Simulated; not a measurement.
**YbF2: a bulk modulus from differences**

The cell was found from a structure generator's guess, not taken from experiment.

Theory: DFT PBE, scalar-relativistic, plane waves, PAW. Plane waves to 420 eV, a 12×12×12 mesh through Γ for the 3-atom cell and 0.10 eV Gaussian smearing; collinear spin.

```
CELL_PARAMETERS angstrom
0.00000 2.82317 2.82317
2.82317 0.00000 2.82317
2.82317 2.82317 0.00000
ATOMIC_POSITIONS crystal
Yb 0.00000 0.00000 0.00000
F 0.25000 0.25000 0.25000
F 0.75000 0.75000 0.75000
```

The cell was set to several volumes, with shape and atoms relaxed at each where symmetry leaves them free. Pressure is positive in compression, and energies count from the lowest row. No row has a gap on its mesh.

```
row  V (Å³/atom)  P (GPa)  ΔE (meV/atom)  largest moment (μB)
  1       13.201    12.80           63.3                 0.01
  2       13.651        ?              ?                    ?
  3       14.101     5.34           13.9                 0.04
  4       14.551     2.45            3.2                 0.04
  5       15.001     0.01            0.0                 0.05
  6       15.451    -2.07            3.1                 0.06
  7       15.901    -3.84           11.5                 0.06
  8       16.501    -5.78           29.7                 0.06
```

**Question.** Find B = −V·ΔP/ΔV from rows 4 and 6 and from rows 1 and 3, and from the two its slope B′ and its value B0 at zero pressure.

**Answer.** Rows 4 and 6 give −(14.551 + 15.451)/2 × (-2.07 − (2.45))/(15.451 − 14.551) = 75.3 GPa at a mean pressure of 0.19 GPa. Rows 1 and 3 give −(13.201 + 14.101)/2 × (5.34 − (12.80))/(14.101 − 13.201) = 113.2 GPa at a mean pressure of 9.07 GPa. So B′ = (113.2 − 75.3)/(9.07 − (0.19)) = 4.27 and B0 = 75.3 − 4.27 × (0.19) = 74.5 GPa. A third-order Birch–Murnaghan fit to all the energies gives B0 = 74.8 GPa and B′ = 4.5.

**Question.** Estimate the pressure and energy of row 2.

**Answer.** From row 5, V0 = 15.001 × (1 + (0.01)/74.5) = 15.003 Å³/atom. Murnaghan's form P = (B0/B′)·[(V0/V)^B′ − 1] gives (74.5/4.27) × [(15.003/13.651)^4.27 − 1] = 8.67 GPa; the computed pressure is 8.74 GPa, so the estimate is off by -0.07 GPa. The work of compression from row 3, with the mean of the two pressures, gives ΔE = 13.9 + (8.67 + 5.34)/2 × (14.101 − 13.651)/160.2 × 1000 = 33.6 meV/atom (1 eV/Å³ = 160.2 GPa); the computed value is 33.3 meV/atom. Its largest moment is 0.03 μB.

In such compounds of Yb a zero gap at this level may well be an artefact, since no Hubbard U is applied. Another magnetic order may lie lower. All volumes keep the k mesh of the relaxed cell. A structure relaxed within its symmetry needn't be a true minimum.

Wall times with 3 atoms in the input, where recorded: PBE single point (7 runs), 16 to 22 s each; PBE cell relaxation (2 runs), 12 to 74 s each. They ran on one thread of Arm Neoverse V1. Launch command: `dft run input.yaml --threads 1 --pin off --max-ram 2560MiB --backend cpu --events-out ev --progress --plain --runs-dir out`. This isn't a like-for-like benchmark. The hosts were shared with other jobs. The program was a development build.
